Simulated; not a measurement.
Is this SnGeO₂ structure stable?

The cell was found from a structure generator's guess, not taken from experiment.

Computed with DFT PBE, scalar-relativistic, plane waves, PAW. Settings of the last relaxation (4-atom cell): 420 eV, 8×8×6 k points, Gaussian smearing of 0.02 eV, no spin polarisation.

```
Sn Ge O
1.0
     3.74830    0.00000    0.00000
     0.00000    3.74830    0.00000
     0.00000    0.00000    4.80733
Sn Ge O
1 1 2
Direct
  0.50000 0.50000 0.24054
  0.00000 0.00000 0.78292
  0.00000 0.50000 0.98827
  0.50000 0.00000 0.98827
```

The zero of energy is the elements' standard structures at the same level (O₂ as a molecule); no fitted shifts are applied. The references include grey tin.

**Question.** These tests were run: energy against the elements; phonons on a 2×2×2 q mesh; elastic tensor. What do they show?

**Answer.**

```json
{"test": "energy against the elements", "result": "−1.141 eV/atom"}
{"test": "phonons on a 2×2×2 q mesh", "result": "imaginary modes down to 150i cm⁻¹"}
{"test": "elastic tensor", "result": "least eigenvalue 2 GPa"}
```

It fails one test: phonons on a 2×2×2 q mesh. So it isn't even a local minimum.

Weakly bound directions are ill-defined at this level, which has no dispersion term. The run for the phonons used an 8×8×6 k mesh. The run for the elastic tensor used an 8×8×6 k mesh.

Wall time of the runs, where recorded: PBE single point (4 atoms), 3.1 s; PBE cell relaxation (4 atoms), 28 s; PBE elastic-constant run (4 atoms), 20 min; PBE phonon run, 21 min. They ran on one thread of Arm Neoverse V2. This isn't a like-for-like benchmark. The hosts were shared with other jobs. The program was a development build.
